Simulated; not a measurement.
# Phonon-limited resistivity of Rh-Re-Rh stack of (111) layers, part 2 of 4

The plan: relax Rh-Re-Rh stack of (111) layers, check its phonons, and, if the lattice is stable, compute its Eliashberg function and ρ(T).

DFT PBE, scalar-relativistic, plane waves, PAW; PAW set soft_1.

So far: The starting structure; Rough relaxation; Relaxation.

## (4) Tight relaxation

Residual forces and stress shift phonon frequencies, so the cell is relaxed again, with tight thresholds and the mesh and smearing of this input.

The input, input.yaml:

```yaml
crystal:
  lattice:
    - [2.7172736603, -2.8526e-06, 0.0]
    - [-1.3586343597, 2.3532294451, 0.0]
    - [0.0, 0.0, 32.7808944788]
  atoms:
    - { symbol: Rh, position: [0.0, 0.0, 0.1712611826] }
    - { symbol: Re, position: [0.3333333333, 0.6666666667, 0.2362725338] }
    - { symbol: Rh, position: [0.6666666667, 0.3333333333, 0.3012838851] }
  periodic: [true, true, false]
kpoints:
  mp_grid: { grid: [12, 12, 1] }
hamiltonian:
  xc: pbe
  pseudopotentials: { kind: paw, paw: { folder: soft_1 } }
scf:
  occupations: { method: methfessel_paxton, width: 0.2 }
output:
  forces: true
  stress: true
  eigenvalues: true
relax:
  adjacent_minimum: "off"
  f_tol: 0.001
  max_steps: 60
  cell: { stress_2d_tol: 0.002 }
```

Command:

```sh
$ dft run input.yaml --threads 4 --pin off --max-ram 12288MiB --backend cpu --events-out ev --progress --plain --runs-dir out
```

Numbers of over 12 decimals in the logs are rounded to 6 here.

The log of the run:

```text
[the first part of the log is left out]
  E_vxc        = -794.394091  (∫ρ·V_xc dr)
  E_paw        = -15912.387679  (= ΣΔE_a)
  E_vpaw       = -731.369667  (= ΣTr[D̂ρ^β])
  E_aug_tail   = 0.000207  (compensation charges beyond the density's cutoff)
  E_ewald      = 97410.318404
  E_smearing   = 0.007085  (= −TS)
  E_closure    = 0.000000  (closes the sum)
  Σ components = -23674.205420   (vs F -23674.205420, Δ=0.00e0)
--- Forces (eV/Å), atoms counted from 1 ---
  atom   1  Rh    -0.00000000     0.00000000    -0.00001346
[...]
0.000000       0.000709       0.000000
       -0.000000       0.000000       0.000000
  P = ½ c Tr σ = 0.0007 N/m
--- Band table (eV; the first three rows and the last of 19) ---
[...]
--- Relaxed structure (4 steps of the walk, 3 accepted, 1 SCFs on fresh bases) ---
[...]
cell:  # Å, volume = 209.6516 Å³
    - [2.717524, -2.852877570817505e-6, 0]
    - [-1.358759, 2.353446, 0]
    - [0, 0, 32.7808944788]
  atoms:
    - { symbol: Rh, position: [0, 0, 0.171306] }
    - { symbol: Re, position: [0.333333, 0.666667, 0.236273] }
    - { symbol: Rh, position: [0.666667, 0.333333, 0.301239] }
```

Elapsed: 12 s, on 4 threads of Arm Neoverse V1, shared host; peak memory 0.58 GiB; 45 s of CPU time.

Little changed from the start: no atom moved by 0.005 Å and no cell edge by 0.1 %.

## (5) Phonons: q 2×2×1, k 6×6×1

Couplings are defined for a stable lattice alone, so phonons come first.

The input, input.yaml:

```yaml
crystal:
  lattice:
    - [2.7175237996, -2.8529e-06, 0.0]
    - [-1.3587594291, 2.3534460723, 0.0]
    - [0.0, 0.0, 32.7808944788]
  atoms:
    - { symbol: Rh, position: [0.0, 0.0, 0.1713061669] }
    - { symbol: Re, position: [0.3333333333, 0.6666666667, 0.2362725338] }
    - { symbol: Rh, position: [0.6666666667, 0.3333333333, 0.3012389008] }
  periodic: [true, true, false]
kpoints:
  mp_grid: { grid: [6, 6, 1] }
hamiltonian:
  xc: pbe
  pseudopotentials: { kind: paw, paw: { folder: soft_1 } }
scf:
  occupations: { method: methfessel_paxton, width: 0.2 }
output:
  eigenvalues: true
phonons:
  method: dfpt
  qmesh: [2, 2, 1]
  temperatures: { t_max: 1000, t_step: 50 }
  qpath:
    path:
      - [0.0, 0.0, 0.0]
      - [0.5, 0.0, 0.0]
      - [0.33333333, 0.33333333, 0.0]
      - [0.0, 0.0, 0.0]
    npoints: 10
```

The log of the run:

```text
Warning: crystal.symmetry: narrowed to the stabiliser of the run's FFT grids — unitary ops 12 → 6. A phonons.method: dfpt run fills in the rows of the dynamical matrix that it does not solve by its symmetry operations, which is exact only for operations that map its FFT grids onto themselves: filled in by any other, the frequencies could depend on the order in which like atoms are typed, or, by more than the grids' own error, on where the crystal sits among the grids' points. Excluded: 6 operations. The run can therefore solve more perturbations, solve them on more k-points, or both, and cost more. [rest of the remark cut]
[...]
Crystal: 3 atoms, lattice volume = 209.652 Å³
Basis set: ecut = 420 eV, 4123 PW (Γ), exchange–correlation on 40×40×450 points (8 copies of the dense FFT grid, shifted against one another)
Bands: 30, of which v1, the nominal top of the filled ones, is band 25 counted from 1 (24 counted from 0)
Symmetry: 12 space group operations
k-points: 7 of 36 (irreducible under 6 space group operations, time reversal used)
[...]
SCF iter   1: F=—  HF=-23676.043250 eV  |F-HF|=—  |Δ(HF+E_count)|=         —  Δρ=5.77e-2  dr2=2.31e1  ethr=3.10e-3  ⟨swp⟩=13.4  Hψ=1676  notcnv=0
[...]
SCF iter  15: F=-23674.084707 eV  HF=-23674.084707 eV  |F-HF|=7.28e-11  |Δ(HF+E_count)|=  1.53e-10  S|Δr|=    0.00e0  Δρ=2.98e-8  dr2=3.04e-12  ethr=1.00e-12  ⟨swp⟩=16.9  Hψ=1728  notcnv=0
SCF 1 converged in 15 iterations: F = -23674.084707 eV  dr2 = 3.04e-12
[...]
phonons: the bands overlap, so this run is a metal and interpolates without the dipole-dipole term. If the crystal is really an insulator or semiconductor, its LO-TO splitting is missing
NSCF: frozen V_eff on 7 k-points
WARN: eigensolver did not converge (k=6): 1 band(s) unlocked after 2 eigensolves, warm-restarted (20 sweeps on the last) at ethr=2.11e-12 eV (storage-precision floor; scheduled 1.00e-12 eV) (lowest unlocked band 29, counted from 0; max residual 3.17e-5 eV among the unlocked bands, 3.17e-5 eV over every band; other slots of this pass that fall short are told together in one closing line; warning suppressed until the next SCF loop or pass starts)
[...]
DFPT response loops at q = (0, 0, 0) (fractional): preconditioner auto → none (partly filled bands, converged f_vac=0.749); β = 0.50; Broyden in place of MSR1
[...]
SCF converged after 15 iterations
Stability not checked: this state was not tested for a lower state beside it, because cold or Methfessel-Paxton smearing, or corrected tetrahedra, fill the levels in a way that the test cannot read (fill_not_monotonic; see scf.lower_state_search)
Free energy (F): -23674.084707 eV
[...]
Internal energy: -23674.080058 eV  (E = F + TS)
E sigma→0 (E₀):  -23674.083545 eV
Entropy (-TS):   -0.004649 eV (-1.550 meV/atom)
Fermi energy:    -4.356577 eV
[...]
--- Band table (eV; the first three rows and the last of 7) ---
  k-point 0: bands = [... 21 lower, -6.7285, -6.7285, -5.0545, -5.0545, -4.9857, -4.6705, -4.6705, -3.6675, ... 1 higher]
  k-point 1: bands = [... 21 lower, -6.3283, -6.3119, -6.0565, -5.5821, -5.3828, -4.3277, -4.2013, -2.9067, ... 1 higher]
  k-point 2: bands = [... 21 lower, -5.6447, -5.5523, -4.5572, -4.4582, -4.2897, -3.3896, -2.6207, -2.3516, ... 1 higher]
  k-point 6: bands = [... 21 lower, -6.8644, -4.8796, -4.8796, -3.9523, -3.9523, -2.3634, 2.0792, 3.1992, ... 1 higher]
--- Phonons (Γ-DFPT): 6 representative perturbations + reference (Σ response iterations 34) ---
  ASR residual: 9.348e-5 → 0.000e0 eV/Å²; symmetrization residual: 5.066e-5 eV/Å²
  The last average, over the group as it would stand without the narrowing to the FFT grids, took up to 2.536e-6 eV/Å² of the zone centre's force constants
  ASR residual per site (eV/Å²): 9.35e-5 5.74e-5 8.80e-5
  Γ frequencies (cm⁻¹): 0.00 0.00 0.00 82.18 82.18 113.35 113.35 177.78 217.77
--- Phonons (arbitrary-q DFPT): 2 irreducible q on the 2×2×1 mesh ---
  q = [0.0000, 0.0000, 0.0000] (star 1, of the zone-centre solve; hermiticity 5.94e-6, symmetrization 1.06e-6, taken by the last average 1.49e-7): -0.00 -0.00 0.00 82.18 82.18 113.35 113.35 177.78 217.77
  q = [0.0000, -0.5000, 0.0000] (star 3, 9 solved perturbations in 159 linear systems a pass and spin channel, the states on 20 of 36 k-point pairs; hermiticity 6.73e-6, symmetrization 4.34e-6, taken by the last average 2.01e-7): -56.62 -50.29 119.61 144.23 145.86 190.16 195.51 210.38 213.64
  sum rule: each row above includes the acoustic sum rule's correction from the zone centre's row sums; it moved no ω² by more than (0.50 cm⁻¹)²
  mesh force constants: q→R imaginary residual 1.68e-17; ASR residual 9.348e-5 → 0.000e0 eV/Å²; symmetrization residual 1.421e-14 eV/Å²
  interpolated dispersion: 31 rows × 9 modes
  density of states and harmonic sums: on the 26×26×1 q-mesh, interpolated from the force constants of a 2×2×1 supercell (no non-analytic term)
  largest difference from the sums on the solved wave vectors: F 3.27e-1 eV, S 4.35e-4 and C_V 1.09e-4 eV/K
  zero-point energy: 0.071714 eV/cell   skipped modes (ω ≤ 0): 69, of them read as no rigid motion or as one in doubt: 66 (9.852e-1 modes/cell left out, lowest -70.71 cm⁻¹)   left out of the sums: 1.10e-1 of the cell's modes: C_V's classical limit lies that fraction below 3 k_B per atom; for a crystal, a wire or a layer, F and S can be off by more, and a phonons.interpolated_qmesh denser along its periods is the remedy for the sampling
```

Wall time 65 s (4 threads); peak memory 0.91 GiB.

This step gave:

| Quantity | Value |
| --- | --- |
| share of imaginary modes in the plain interpolation between solved wavevectors | 0.1124 |
| highest frequency, solved or plainly interpolated | 217.8 cm⁻¹ |

Solved on the 2×2×1 mesh alone; all other wavevectors are interpolated. Phonon branches along the path, in cm⁻¹:

```csv
point,branch 1,branch 2,branch 3,branch 4,branch 5,branch 6,branch 7,branch 8,branch 9
Γ,0,0,0,82,82,113,113,178,218
halfway,-14,44,98,117,126,153,159,192,201
M,-57,-50,120,144,146,190,196,210,214
halfway,-61,21,113,160,160,192,193,205,209
K,-71,86,86,183,184,184,186,202,202
halfway,20,39,101,128,135,165,166,195,198
Γ,0,0,0,82,82,113,113,178,218
```

The phonon branches as a text plot (rows in cm⁻¹):

```
    212 |*******        *************                    ********
    200 |       *****************************************
    188 |     ******  ****************************    *****
    176 |*****      ****             ****  **     **       ******
    164 |         ****             **        **     **
    152 |         **        *******            *****  ***
    140 |       **    *********                   ****   **
    128 |     **  ****                              *********
    116 |***********  **************                  ***********
    103 |   **********              ****   ***********   ****
     91 | ****  **                      ***           ***  *****
     79 |***                            *                **  ****
     67 |     **                      **   **
     55 |                            *       **            **
     43 |   **  ****                *          ***  *******
     31 |   ****    **                            **       *****
     19 | ********                 *                ************
      7 | **          **                                     ***
     -5 |*                                        **            *
    -17 |         **
    -29 |           **  **        *
    -41 |             **  **    **             ***
    -53 |               ***********
    -65 |                          ************
         Γ                   M           K                      Γ
```

Lowest modes at the softest wavevector of the mesh. The modes at q = (0.500, 0.000, 0.000) (shares of kinetic energy by element, %) (negative means imaginary):

```csv
mode,frequency (cm⁻¹),Rh %,Re %
1,-56.6,4,96
2,-50.3,2,98
3,119.6,28,72
4,144.2,100,0
5,145.9,96,4
6,190.2,100,0
```

Displacements in mode 1 (-56.6 cm⁻¹), the largest set to 1, in the home cell:
```
Rh1 -0.12  0.20  0.00
Re2 -0.58  1.00  0.00
Rh3 -0.12  0.20  0.00
```

Displacements in mode 2 (-50.3 cm⁻¹), the largest set to 1, in the home cell:
```
Rh1  0.04  0.02  0.13
Re2 -0.04 -0.02  1.00
Rh3  0.04  0.02  0.13
```

Among the solved wavevectors the lowest mode, translations apart, is -56.6 cm⁻¹, imaginary.

## (6) Phonons by linear response: q 3×3×1, k 9×9×1

An imaginary mode on so few k-points may come from the sampling, so the phonons are repeated with another q and k mesh.

Changes to input.yaml since step 5:

```diff
@@ -11,3 +11,3 @@
 kpoints:
-  mp_grid: { grid: [6, 6, 1] }
+  mp_grid: { grid: [9, 9, 1] }
 hamiltonian:
@@ -21,3 +21,3 @@
   method: dfpt
-  qmesh: [2, 2, 1]
+  qmesh: [3, 3, 1]
   temperatures: { t_max: 1000, t_step: 50 }
```

The log of the run:

```text
[...]
Crystal: 3 atoms, lattice volume = 209.652 Å³
Basis set: ecut = 420 eV, 4123 PW (Γ), exchange–correlation on 40×40×450 points (8 copies of the dense FFT grid, shifted against one another)
Bands: 30, of which v1, the nominal top of the filled ones, is band 25 counted from 1 (24 counted from 0)
Symmetry: 12 space group operations
k-points: 12 of 81 (irreducible under 6 space group operations, time reversal used)
[...]
SCF iter   1: F=—  HF=-23676.202332 eV  |F-HF|=—  |Δ(HF+E_count)|=         —  Δρ=5.71e-2  dr2=2.27e1  ethr=3.10e-3  ⟨swp⟩=13.8  Hψ=2830  notcnv=0
[...]
SCF iter  14: F=-23674.195405 eV  HF=-23674.195405 eV  |F-HF|=4.37e-11  |Δ(HF+E_count)|=   2.79e-9  S|Δr|=    0.00e0  Δρ=1.33e-8  dr2=2.48e-13  ethr=1.00e-12  ⟨swp⟩=15.2  Hψ=3362  notcnv=0
SCF 1 converged in 14 iterations: F = -23674.195405 eV  dr2 = 2.48e-13
[...]
WARN: eigensolver did not converge in 2 slots of this pass, the one above among them; of largest residual over every band (k=10): 1 band(s) unlocked (lowest unlocked band 29, counted from 0; max residual 2.00e-4 eV among the unlocked bands, 2.00e-4 eV over every band); of lowest unlocked band (k=10): band 29
[...]
SCF converged after 14 iterations
[...]
Free energy (F): -23674.195405 eV
[...]
Internal energy: -23674.203871 eV  (E = F + TS)
E sigma→0 (E₀):  -23674.197522 eV
Entropy (-TS):   0.008466 eV (2.822 meV/atom)
Fermi energy:    -4.297590 eV
[...]
--- Band table (eV; the first three rows and the last of 12) ---
  k-point 0: bands = [... 21 lower, -6.7994, -6.7994, -5.0858, -5.0858, -4.9973, -4.6620, -4.6620, -3.6700, ... 1 higher]
  k-point 1: bands = [... 21 lower, -6.6524, -6.4924, -6.1202, -5.2868, -5.2084, -4.5099, -4.2089, -3.6041, ... 1 higher]
  k-point 2: bands = [... 21 lower, -6.3665, -5.9022, -5.6546, -5.5420, -5.4258, -4.0588, -3.8869, -2.3894, ... 1 higher]
  k-point 11: bands = [... 21 lower, -6.9220, -4.8589, -4.8589, -3.9528, -3.9528, -2.3519, 2.1087, 3.1805, ... 1 higher]
[...]
ASR residual: 4.193e-5 → 0.000e0 eV/Å²; symmetrization residual: 7.339e-5 eV/Å²
[...]
ASR residual per site (eV/Å²): 2.85e-5 3.11e-5 4.19e-5
  Γ frequencies (cm⁻¹): 0.00 0.00 0.00 87.80 87.80 113.63 113.63 194.94 260.33
--- Phonons (arbitrary-q DFPT): 3 irreducible q on the 3×3×1 mesh ---
[...]
interpolated dispersion: 31 rows × 9 modes
[...]
zero-point energy: 0.085675 eV/cell   skipped modes (ω ≤ 0): 3   left out of the sums: 4.57e-4 of the cell's modes: C_V's classical limit lies that fraction below 3 k_B per atom; for a crystal, a wire or a layer, F and S can be off by more, and a phonons.interpolated_qmesh denser along its periods is the remedy for the sampling
```

Wall time 4.1 min (4 threads); peak memory 1.5 GiB; 16 min of CPU time.

Numbers from this step:

```
zero point energy                                                              : 0.08568 eV/cell
share of imaginary modes in the plain interpolation between solved wavevectors : 0
highest frequency, solved or plainly interpolated                              : 260.3 cm⁻¹
```

Solved on the 3×3×1 mesh alone; all other wavevectors are interpolated. The phonon branches at the labelled points (cm⁻¹):

```csv
point,branch 1,branch 2,branch 3,branch 4,branch 5,branch 6,branch 7,branch 8,branch 9
Γ,0,0,0,88,88,114,114,195,260
halfway,75,87,121,125,134,162,169,204,218
M,89,105,140,148,151,191,206,223,225
halfway,93,113,137,167,168,194,202,217,218
K,96,125,125,194,195,195,202,202,202
halfway,84,103,126,136,140,174,176,206,210
Γ,0,0,0,88,88,114,114,195,260
```

The phonon branches as a text plot (rows in cm⁻¹):

```
    255 |*****                                               ****
    244 |     **                                           **
    233 |       **                                       **
    222 |         **  **************                  ***
    211 |           **  **          ****   ***********
    201 |   ****************************************  *******
    190 |***        ***************** **************         ****
    179 |           **              **     ****     **
    168 |         **               **        *****
    157 |         **          *****            ***    ***
    146 |       **    **********                  **
    136 |     **  **********************     **************
    125 |   ********                  *******       *********
    114 |*****  **              ******       *******  ***********
    103 |   ****      **********                    **   **
     92 |*******  **********************************  ***  ******
     81 |           **                              **
     70 |   **  ****                                  *******
     60 |     ****
     49 |     **                                         ****
     38 | ****                                             *****
     27 |   **                                               ***
     16 | **                                                 ***
      5 |*                                                      *
         Γ                   M           K                      Γ
```

Lowest modes at the softest wavevector of the mesh. The modes at q = (-0.333, 0.333, 0.000) (shares of kinetic energy by element, %):

```csv
mode,frequency (cm⁻¹),Rh %,Re %
1,87.7,22,78
2,100.4,28,72
3,134.7,29,71
4,135.5,100,0
5,141.5,73,27
6,186.6,89,11
```

Displacements in mode 1 (87.7 cm⁻¹), the largest set to 1, in the home cell (x, y, z of the real part, then of the imaginary part):
```
Rh1 -0.10  0.06  0.44 -0.08  0.05 -0.19
Re2 -0.07  0.04  1.00 -0.01  0.00  0.07
Rh3  0.11 -0.06  0.02  0.07 -0.04 -0.48
```

Displacements in mode 6 (186.6 cm⁻¹), the largest set to 1, in the home cell (x, y, z of the real part, then of the imaginary part):
```
Rh1  0.99 -0.57 -0.35 -0.12  0.07 -0.61
Re2 -0.21  0.12  0.14 -0.32  0.18  0.22
Rh3  1.00 -0.58 -0.28  0.00  0.00  0.65
```

Among the solved wavevectors the lowest mode, translations apart, is 87.7 cm⁻¹, so these are real on this k mesh. This mesh lacks the wavevector at which the coarser one was unstable.

(Part 2 of 4 ends here.)

[Logs are printed without paths, hosts, clocks, repeated set-up lines and the standing remarks that a program may print on its own settings, such as how far it seeks lower states.]

[Hosts, paths, dates, database ids (printed as entryN), source tags and the programs' standing remarks are cut or masked in the printed files.]
